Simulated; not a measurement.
Structure types of GaSb compared at 46 GPa

Structure types of GaSb are relaxed in primitive cells with their symmetry kept at 46 GPa, on PAW files; LAPW relaxes the small cells further and takes the PAW cell for the others (marked *). The enthalpy is E + pV at zero temperature, without zero-point motion. Only the types listed were tried, and differences under about 5 meV/atom are mesh noise. The real phase may be another.

Computed with an electronic-structure code; functional PBE, scalar-relativistic. Settings: Fermi–Dirac smearing of 0.05 eV, no spin polarisation. Methods: LAPW: all electrons, basis error target 0.5 meV/atom; PAW: frozen-core files, cutoff 420 eV.

k meshes: rocksalt 14×14×14, CsCl 14×14×14, zincblende 12×12×12, wurtzite 9×9×5, NiAs 10×10×6.

Spin–orbit coupling is left out, which matters for the heavy atoms.

Problem. Which type is lowest in enthalpy, and by how much?

Solution. CsCl, 161 meV/atom below rocksalt. The whole table:

```json
{"start type": "rocksalt", "ends as": "rocksalt, Fm-3m", "a, b, c (Å)": "5.149, 5.149, 5.149", "V (Å³/atom)": "17.07", "H − H(lowest), LAPW (meV/atom)": "160.8", "same, PAW": "160.9"}
{"start type": "CsCl", "ends as": "CsCl, Pm-3m", "a, b, c (Å)": "3.190, 3.190, 3.190", "V (Å³/atom)": "16.24", "H − H(lowest), LAPW (meV/atom)": "0.0", "same, PAW": "0.0"}
{"start type": "zincblende", "ends as": "zincblende, F-43m", "a, b, c (Å)": "5.436, 5.436, 5.436", "V (Å³/atom)": "20.08", "H − H(lowest), LAPW (meV/atom)": "1049.6", "same, PAW": "1050.7"}
{"start type": "wurtzite*", "ends as": "wurtzite, P6_3mc", "a, b, c (Å)": "3.794, 3.794, 6.425", "V (Å³/atom)": "20.02", "H − H(lowest), LAPW (meV/atom)": "1052.1", "same, PAW": "1053.3"}
{"start type": "NiAs*", "ends as": "NiAs, P6_3/mmc", "a, b, c (Å)": "3.383, 3.383, 6.825", "V (Å³/atom)": "16.91", "H − H(lowest), LAPW (meV/atom)": "166.0", "same, PAW": "166.2"}
```

Problem. Split the lead of CsCl over rocksalt into energy and pV.

Solution. For rocksalt less CsCl: ΔE = -77.5 meV/atom, and p·ΔV = 46 GPa × +0.8297 Å³ × 6.242 meV/(GPa·Å³) = +238.2 meV/atom, together 160.7 meV/atom. CsCl wins by its smaller volume, against the internal energy.

Cost: 10 timed runs behind this (inputs of 2 to 4 atoms) took 10 s to 1.9 min of wall time each (median 47 s), on one thread of Intel Xeon Platinum 8488C (Sapphire Rapids). Launch command: `dft run input.yaml --threads 1 --pin off --max-ram 3584MiB --backend cpu --events-out ev --progress --plain --runs-dir out`. The hosts were shared, so the times are rough. The program was a development build.
